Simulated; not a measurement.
Level of theory: DFT PBE, scalar-relativistic, plane waves, PAW. All cells share a 420 eV cutoff and Γ-centred k meshes spaced at most about 0.3 Å⁻¹ (about 0.25 or finer for metals, 2π included). No spin polarisation in the final relaxations.

Temperature and zero-point effects are left out.

Two forms of BiS2 were relaxed alike.

A.

```
Bi S
1.0
    -3.31794    3.31794    3.05031
     3.31794   -3.31794    3.05031
     3.31794    3.31794   -3.05031
Bi S
2 4
Direct
  0.75000 0.25000 0.50000
  0.00000 0.00000 0.00000
  0.87500 0.62500 0.25000
  0.37500 0.62500 0.75000
  0.37500 0.62500 0.25000
  0.37500 0.12500 0.75000
```

B.

```
Bi S
1.0
    -2.78376    2.78376    5.24193
     2.78376   -2.78376    5.24193
     2.78376    2.78376   -5.24193
Bi S
2 4
Direct
  0.15341 0.15341 0.00000
  0.84659 0.84659 0.00000
  0.40002 0.90002 0.50000
  0.09998 0.59998 0.50000
  0.59998 0.09998 0.50000
  0.90002 0.40002 0.50000
```

**Question.** Which would you expect to be lower, and how large is the difference?

**Answer.** B is lower, by 0.39 eV/atom. A has space group I4_1/amd (No. 141), 22.4 Å³/atom and no gap on its mesh; B has space group I4/mmm (No. 139), 27.1 Å³/atom and no gap. B holds S–S pairs (shortest 2.10 Å); in A the shortest S–S distance is 2.80 Å. In A, Bi is surrounded by 4 S at 2.83 Å; S is surrounded by 4 S at 2.80 Å and 2 Bi at 2.83 Å. In B, Bi is surrounded by 4 S at 2.84 Å and 1 Bi at 3.22 Å; around S lie 1 S at 2.10 Å and 2 Bi at 2.84 Å. Both come from invented guesses.

Weakly bound directions are ill-defined at this level, which has no dispersion term (I4/mmm), and this can change margins and order among such cells. Spin–orbit coupling, which can matter for Bi, is left out. Cells relaxed within their symmetry can be saddle points.

Cost: of two of the runs behind this (PBE cell relaxation; inputs of 6 atoms), the shorter took 94 s of wall time and the longer 3.6 min, on one thread of Intel Xeon at 2.7 GHz. Launch command: `dft run input.yaml --threads 1 --pin off --max-ram 2560MiB --backend cpu --events-out ev --progress --plain --runs-dir out`. The hosts were shared, and the program was a development build.
